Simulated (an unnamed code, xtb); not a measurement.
## Ligand exchange: C3H8AlCl + C2H4O2 → C3H9AlO + C2H3ClO

Species: C3H8AlCl `C[CH](C)[AlH][Cl]`, singlet; C2H4O2 (acetic acid) `CC(=O)O`, singlet; C3H9AlO `C[CH](C)[AlH][OH]`, singlet; C2H3ClO (acetyl chloride) `CC(=O)Cl`, singlet. The partners trade Cl for OH: Al–Cl and C–OH bonds give way to Al–OH and C–Cl.

Shapes, held fixed at every level: PBE0-D4/def2-TZVP. Flexible molecules stand in one conformer, not always the lowest. Programs: unnamed code, xtb 6.7.1. Electronic energies: no zero-point or thermal term.

(1) Estimate ΔE of this reaction.

Answers

(1) The highest level, CCSD(T)/CBS estimate, gives ΔE = +71.1 kJ/mol; the levels span +50.3 to +91.7. The column of differences is taken from that level and isn't an error. No measured value is set beside it here. The CBS estimate extrapolates MP2 from def2-TZVPP and def2-QZVPP and adds CCSD(T) − MP2 in the triple-zeta set, cores frozen. Core time is wall time times threads, on shared x86 and Arm servers, and rough.

```tsv
level	kind	ΔE (kJ/mol)	less CCSD(T)/CBS estimate	core time (sum over the molecules)
GFN2-xTB	semi-empirical	+50.3	-20.8	–
SPW92/def2-TZVPP	LDA	+73.1	+2.0	15 s
PBE-D4/def2-TZVPP	GGA	+66.6	-4.5	27 s
r2SCAN-D4/def2-TZVPP	meta-GGA	+70.9	-0.2	50 s
wB97X-V/def2-TZVPP	range-separated hybrid	+79.5	+8.4	84 s
MP2/def2-TZVPP	perturbation theory	+68.4	-2.7	–
CCSD(T)/def2-SVP	coupled cluster or CI	+91.7	+20.6	44 s
CCSD(T)/def2-TZVPP	coupled cluster or CI	+72.3	+1.2	28 min
CCSD(T)/CBS estimate	coupled cluster or CI	+71.1	0.0	32 min
```

Run times: wall time, on various AMD EPYC, Arm Neoverse and Intel Xeon processors (where recorded). For example: CCSD(T)/def2-TZVPP single point in the unnamed code (4 runs, 7 to 14 atoms), 15 s to 3.2 min each on 2 to 4 threads. The times give a sense of scale. Some hosts were shared with other jobs. The unnamed code was a development build.
